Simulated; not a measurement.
**CsGeI3: input and output**

The input, for the program (plane waves, PAW):

```yaml
crystal:
  lattice:
    - [4.155165, 7.383404, 0.055917]
    - [-3.921083, 2.353305, 3.445892]
    - [4.122704, -2.387759, 7.153532]
  atoms:
    - { symbol: I, position: [0.034386, 0.995371, 0.52289], spin: 0.1 }
    - { symbol: I, position: [0.535334, 0.974565, 0.00152], spin: 0.1 }
    - { symbol: I, position: [0.260011, 0.458731, 0.233235], spin: 0.1 }
    - { symbol: I, position: [0.751008, 0.537691, 0.734872], spin: 0.1 }
    - { symbol: I, position: [0.247577, 0.447598, 0.760306], spin: 0.1 }
    - { symbol: I, position: [0.781554, 0.532223, 0.244338], spin: 0.1 }
    - { symbol: Cs, position: [0.027252, 0.008382, 0.000568], spin: 0.1 }
    - { symbol: Cs, position: [0.482728, 0.069193, 0.516901], spin: 0.1 }
    - { symbol: Ge, position: [0.010314, 0.570307, 0.533196], spin: 0.1 }
    - { symbol: Ge, position: [0.482184, 0.507098, 0.024934], spin: 0.1 }
kpoints:
  mp_grid: { grid: [2, 3, 2], shift: [0.5, 0.5, 0.5] }
magnetization:
  spin_polarized: true
scf:
  occupations: { method: fermi_dirac, width: 0.0239 }
  lower_state_search: "off"
  max_iter: 200
hamiltonian:
  pseudopotentials: { kind: paw }
  xc: r2scan
basis:
  ecutwfc: 500
  fft_grid_basis: typed
total_charge: -1.0
output:
  forces: true
  stress: true
  eigenvalues: true
  bader: true
  populations: true
  elf: true
  write_potential: true
  volumetric_format: npy
  dos:
    e_range: [-12, 8]
    de: 0.05
    projected: { site_lists: { Cs: [Cs], Ge: [Ge], I: [I] } }
    method: { smearing: { sigma: 0.1, scheme: gaussian } }
checkpoint:
  read: saved_state
```

The saved state is an earlier solution for the same cell, perhaps on another mesh. No atom carries over 0.3 μB, and the net moment is 0.34 μB a cell; the state need not be the lowest.

Excerpt of what it printed:

```
Pseudopotentials: kind: paw
Pseudopotential: I, paw, valence charge 17, recommended cutoff 500 eV (meta_gga), I.paw
Pseudopotential: Cs, paw, valence charge 9, recommended cutoff 500 eV (meta_gga), Cs.paw
Pseudopotential: Ge, paw, valence charge 14, recommended cutoff 500 eV (meta_gga), Ge.paw
Functional definition: r2SCAN
  exchange = r2scan_x(k0 = k0, k1 = k1, a1 = a1)
  correlation = r2scan_c
Crystal: 10 atoms, lattice volume = 416.112 Å³
Basis set: ecut = 500 eV, 10573 PW (Γ), exchange–correlation on 256×180×256 points (64 copies of the dense FFT grid, shifted against one another)
Bands: 90, of which v1, the nominal top of the filled ones, is band 75 counted from 1 (74 counted from 0)
Symmetry: 1 space group operations
Space group: P1 (ITA 1), of the structure as read, at distance tolerance 7.5e-5 Å
Magnetic group: BNS 1.1 (UNI 1), of the structure as read, at distance tolerance 7.5e-5 Å
k-points: 6 of 12 (time reversal used)
Initial density: read from a saved state, or passed on in memory by an earlier SCF of this step, an earlier step, the calling program or the single point that the run made first
Starting moments: Σ|m| = 1 μB on 10 of 10 sites; this step starts from the density that it was given
Functional: x = r2scan, c = r2scan; τ floored in thin density (d = 2e-4 eV/Å³)
SCF iter   1: F=-65147.1955 eV  Δρ=7.97e-4  dr2=7.82e-4  dr2_τ=1.57e-4  dr2_m=5.45e-4  M=0.335 μB ∫|m|=0.438 μB
SCF iter   2: F=-65147.1975 eV  Δρ=5.72e-4  dr2=4.58e-4  dr2_τ=1.15e-4  dr2_m=2.75e-4  M=0.335 μB ∫|m|=0.438 μB  κ⁻¹=1.0e0(r=1)
SCF iter   3: F=-65147.1981 eV  Δρ=2.31e-4  dr2=4.53e-5  dr2_τ=1.31e-5  dr2_m=1.38e-4  M=0.335 μB ∫|m|=0.438 μB  κ⁻¹=1.1e-1(r=2)
SCF iter   4: F=-65147.1983 eV  Δρ=1.38e-4  dr2=1.11e-5  dr2_τ=4.09e-6  dr2_m=6.94e-5  M=0.335 μB ∫|m|=0.437 μB  κ⁻¹=3.8e-3(r=3)
SCF iter   5: F=-65147.1984 eV  Δρ=9.69e-5  dr2=1.04e-6  dr2_τ=2.05e-6  dr2_m=3.50e-5  M=0.335 μB ∫|m|=0.437 μB  κ⁻¹=1.6e-4(r=4)
SCF iter   6: F=-65147.1984 eV  Δρ=6.94e-5  dr2=4.26e-7  dr2_τ=1.05e-6  dr2_m=1.77e-5  M=0.335 μB ∫|m|=0.437 μB
SCF iter   7: F=-65147.1984 eV  Δρ=1.42e-5  dr2=2.49e-7  dr2_τ=4.04e-8  dr2_m=5.74e-7  M=0.335 μB ∫|m|=0.438 μB  κ⁻¹=1.0e0(r=1)
SCF iter   8: F=-65147.1984 eV  Δρ=4.88e-6  dr2=1.67e-7  dr2_τ=7.46e-9  dr2_m=6.18e-9  M=0.335 μB ∫|m|=0.438 μB  κ⁻¹=4.5e-3(r=2)
SCF iter   9: F=-65147.1984 eV  Δρ=2.89e-6  dr2=8.30e-8  dr2_τ=2.55e-9  dr2_m=5.68e-10  M=0.335 μB ∫|m|=0.438 μB  κ⁻¹=7.6e-4(r=3)
SCF iter  10: F=-65147.1984 eV  Δρ=8.97e-7  dr2=1.28e-8  dr2_τ=4.04e-11  dr2_m=1.18e-9  M=0.335 μB ∫|m|=0.438 μB  κ⁻¹=2.0e-4(r=4)
SCF iter  11: F=-65147.1984 eV  Δρ=7.07e-7  dr2=2.50e-9  dr2_τ=1.70e-10  dr2_m=1.48e-10  M=0.335 μB ∫|m|=0.438 μB
Magnetization: 0.3352 μB (74.6676 up, 74.3324 down)
Absolute magnetization: 0.4413 μB (∫|ρ↑−ρ↓|, with the PAW one-centre terms)
Spin contamination: 0.0050 ħ² per cell (⟨S²⟩ above its minimum at these occupations)
Per-site moments (μB) at R_I (Å): [(0.0033, 1.0083), (0.0046, 1.1228), (0.0023, 1.0760), (-0.0001, 1.1565), (0.0014, 1.1740), (-0.0030, 1.3070), (0.0005, 1.5283), (0.0007, 1.5073), (0.0441, 1.0083), (0.0825, 1.0760)]
Free energy (F): -65147.1984 eV
Harris-Foulkes:  -65147.1984 eV  (|F-HF|=1.75e-9)
Internal energy: -65147.1978 eV  (E = F + TS)
E sigma→0 (E₀):  -65147.1981 eV
Entropy (-TS):   -0.0006 eV (-0.065 meV/atom)
Fermi energy:    7.2821 eV
--- Per-component energies (eV) ---
  E_band       = -2902.9537
  E_kinetic    = 1650.6863
  E_local      = -20155.6147  (includes V_loc(G=0)·N_el)
  E_nonlocal   = 345.9527
  E_hartree    = 9841.2065
  E_xc         = -1199.6101
  E_vxc        = -1264.8612  (∫ρ·V_xc dr)
  E_paw        = -43274.8169  (= ΣΔE_a)
  E_vpaw       = -3232.6793  (= ΣTr[D̂ρ^β])
  E_aug_tail   = -0.0002  (compensation charges beyond the density's cutoff)
  E_vtau       = 71.1489  (kinetic-family band-sum trace: ∫τ·v_τ [+ j·A + Jᵃ·Aᵃ] dr)
  E_ewald      = -12353.3679
  E_core_change = -1.6335  (= ΣΔE_core)
  E_smearing   = -0.0006  (= −TS)
  E_deformation_potential = -11.1143  (in the stress; not in F)
--- Forces (eV/Å), atoms counted from 1 ---
  atom   1  I     -1.4405     1.0217     1.0557
  atom   2  I     -0.5067    -0.1027     0.1883
  atom   3  I     -0.1595    -0.8543     0.8956
  atom   4  I      0.1553    -0.2547    -0.0054
  atom   5  I     -0.1153     0.4422     0.7115
  atom   6  I      0.2754    -0.2991     0.0357
  atom   7  Cs     0.0303    -0.2864    -0.0074
  atom   8  Cs     0.4214     0.2949    -0.1833
  atom   9  Ge     0.9347    -1.2399    -1.9256
  atom  10  Ge     0.4050     1.2785    -0.7652
--- Stress (GPa, compression-positive) ---
        3.3021      -0.8540      -1.0423
       -0.8540       2.2023       0.3703
       -1.0423       0.3703       2.1727
  P = ⅓ Tr σ = 2.5590 GPa (25.590 kbar)
--- Löwdin populations: 10 sites ---
  site symbol       q [e]    m [muB]
     0      I     17.1364     0.0073
     1      I     17.2558     0.0072
     2      I     17.2446     0.0028
     3      I     17.3374    -0.0001
     4      I     17.2994    -0.0066
     5      I     17.4289    -0.0135
     6     Cs      8.2852     0.0038
     7     Cs      8.2831     0.0049
     8     Ge     14.1463     0.1183
     9     Ge     14.1429     0.1917
  spilling = 0.0030 (of n_electrons = 149.0000)
--- Bader charges: 10 sites ---
  site symbol  charge [e]  shift [e]    m [muB]
     0      I     -0.5287     0.0000     0.0114
     1      I     -0.5938     0.0002     0.0128
     2      I     -0.5756     0.0005     0.0129
     3      I     -0.6081     0.0000     0.0035
     4      I     -0.5925     0.0000     0.0211
     5      I     -0.6592     0.0000     0.0143
     6     Cs      0.8250     0.0000     0.0014
     7     Cs      0.8206     0.0000     0.0020
     8     Ge      0.4636     0.0000     0.0973
     9     Ge      0.4487     0.0007     0.1586
```

Origin: a strained cell with displaced atoms, so it need not be a known compound. Caveats: the k mesh is coarse if the cell is a metal; atoms or cell far from equilibrium; charged cell with a uniform background.

Timing: the run behind this (10 atoms in its input) took 2.1 min of wall time on 2 threads (processor not recorded). The program was a development build.
